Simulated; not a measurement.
Sn2TeS, ordered on the rocksalt lattice (R-3m) with 4 atoms a cell: a relaxation of cell and atoms in a PAW code (r2SCAN). The starting cell comes from a relaxation with PBE.

```yaml
crystal:
  lattice:
    - [2.1682784983, 1.2518561747, 7.0377518833]
    - [-2.1682784983, 1.2518561747, 7.0377518833]
    - [0.0, -2.5037123493, 7.0377518833]
  atoms:
    - { symbol: S, position: [1.0, 0.0, 0.0] }
    - { symbol: Te, position: [0.5, 0.5, 0.5] }
    - { symbol: Sn, position: [0.2589516443, 0.2589516443, 0.2589516443] }
    - { symbol: Sn, position: [0.7410483557, 0.7410483557, 0.7410483557] }
kpoints:
  mp_grid: { grid: [6, 6, 6] }
hamiltonian:
  xc: r2scan
scf:
  occupations: { method: fermi_dirac, width: 0.02 }
relax:
  f_tol: 0.005
  cell: {}
```

The trajectory has 5 recorded frames, each with fractional positions and then forces in eV/Å along x, y and z. The last, and any step after a large change of cell, is solved on a basis re-selected at its cell; pressure is positive in compression.

Step 1: energy 0.0 meV/atom from step 1, largest force component 0.015 eV/Å, pressure -0.92 GPa; a = 7.470 Å, b = 7.470 Å, c = 7.470 Å, α = 33.75°, β = 33.75°, γ = 33.75°
```
S  0.0000 0.0000 0.0000     0.000   0.000   0.000
Te 0.5000 0.5000 0.5000     0.000   0.000   0.000
Sn 0.2590 0.2590 0.2590     0.000   0.000  -0.015
Sn 0.7410 0.7410 0.7410     0.000   0.000   0.015
```

Task: Estimate where the relaxation ends.

Result:
Step 2: energy -1.4 meV/atom from step 1, largest force component 0.038 eV/Å, pressure +0.38 GPa; a = 7.402 Å, b = 7.402 Å, c = 7.402 Å, α = 33.77°, β = 33.77°, γ = 33.77°
```
S  0.0000 0.0000 0.0000     0.000   0.000   0.000
Te 0.5000 0.5000 0.5000     0.000   0.000   0.000
Sn 0.2587 0.2587 0.2587     0.000   0.000   0.038
Sn 0.7413 0.7413 0.7413     0.000   0.000  -0.038
```

Step 3: energy -1.6 meV/atom from step 1, largest force component 0.010 eV/Å, pressure -0.01 GPa; a = 7.412 Å, b = 7.412 Å, c = 7.412 Å, α = 33.83°, β = 33.83°, γ = 33.83°
```
S  0.0000 0.0000 0.0000     0.000   0.000   0.000
Te 0.5000 0.5000 0.5000     0.000   0.000   0.000
Sn 0.2590 0.2590 0.2590     0.000   0.000  -0.010
Sn 0.7410 0.7410 0.7410     0.000   0.000   0.010
```

Step 4: energy -1.6 meV/atom from step 1, largest force component 0.003 eV/Å, pressure -0.01 GPa; a = 7.409 Å, b = 7.409 Å, c = 7.409 Å, α = 33.85°, β = 33.85°, γ = 33.85°
```
S  0.0000 0.0000 0.0000     0.000   0.000   0.000
Te 0.5000 0.5000 0.5000     0.000   0.000   0.000
Sn 0.2590 0.2590 0.2590     0.000   0.000   0.003
Sn 0.7410 0.7410 0.7410     0.000   0.000  -0.003
```

Step 5: energy -1.6 meV/atom from step 1, largest force component 0.003 eV/Å, pressure -0.01 GPa; a = 7.409 Å, b = 7.409 Å, c = 7.409 Å, α = 33.85°, β = 33.85°, γ = 33.85°
```
S  0.0000 0.0000 0.0000     0.000   0.000   0.000
Te 0.5000 0.5000 0.5000     0.000   0.000   0.000
Sn 0.2590 0.2590 0.2590     0.000   0.000   0.003
Sn 0.7410 0.7410 0.7410     0.000   0.000  -0.003
```

In 4 steps the volume changed by -1.9 %; between the first SCF and the last, each on a basis chosen for its cell, the energy fell by 1.6 meV an atom. Final cell: the symmetry is R-3m (No. 166, trigonal); conventional cell a = 4.314 Å, c = 20.933 Å, 28.11 Å³ an atom. Around S lie 6 Sn at 2.94 Å; around Te lie 6 Sn at 3.15 Å; around Sn lie 3 S at 2.94 Å and 3 Te at 3.15 Å.

Run as `dft run input.yaml --threads 2 --pin off --max-ram 2211MiB --backend cpu --events-out ev --progress --plain --runs-dir out`.

The cell comes from a prototype generator: it can be a known phase or a hypothetical one. Spin polarisation is off.

Wall time of the runs with 4 atoms in the input: PBE band structure, 34 s; r2SCAN relaxation, 2.7 min; PBE relaxation, 3 min. They ran on 2 threads (processor not recorded). Each time covers all that its run computed. The program was a development build.
